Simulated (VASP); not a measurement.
# SnS: single point with r2SCAN

SnS:

```xyz
2
Lattice="0.0000 2.9036 2.9036 2.9036 0.0000 2.9036 2.9036 2.9036 0.0000" Properties=species:S:1:pos:R:3 pbc="T T T"
Sn    0.0000    0.0000    0.0000
S     2.9036    2.9036    2.9036
```

The cell was built by a generator and needn't be a form met in nature.

| Item | Value |
| --- | --- |
| Program | VASP 6.6.1 |
| Task | single point |
| Functional | r2SCAN |
| Potentials or basis | VASP PAW PBE potentials, release 64 (Sn_d, S) |
| Cutoff | 520 eV |
| k mesh | 6 × 6 × 6 |
| Occupations | gaussian, width 0.01 eV |
| Spin | no spin polarisation |
| Dipole correction | no |
| Further INCAR settings | ALGO = Normal; EDIFF = 1e-07; NBANDS = 17 |

```json
{
 "Pressure": "-0.4 GPa",
 "Band gap on the k mesh": "0.51 eV, direct"
}
```

Levels at points of the mesh, in eV from the valence-band top:
| k point | band 8 | band 9 | band 10 | band 11 | band 12 | band 13 |
| --- | --- | --- | --- | --- | --- | --- |
| (0.00, 0.00, 0.00) | -3.06 | -3.06 | -3.06 | 4.87 | 4.87 | 4.87 |
| (0.50, 0.00, 0.00) | -2.82 | -2.82 | 0.00 | 0.51 | 1.34 | 1.34 |
| (0.50, 0.50, 0.00) | -6.19 | -4.46 | -4.46 | 3.09 | 5.57 | 5.57 |

Wall time 77 s on 1 thread of Intel(R) Xeon(R) Platinum 8488C (Sapphire Rapids), with other jobs on the host, peak memory 0.18 GiB.

Caveat: the PAW data sets were made with another functional, which shifts forces and pressure a little; spin-orbit coupling is left out, which moves the levels of the heavy elements. A k mesh can miss the band edges.
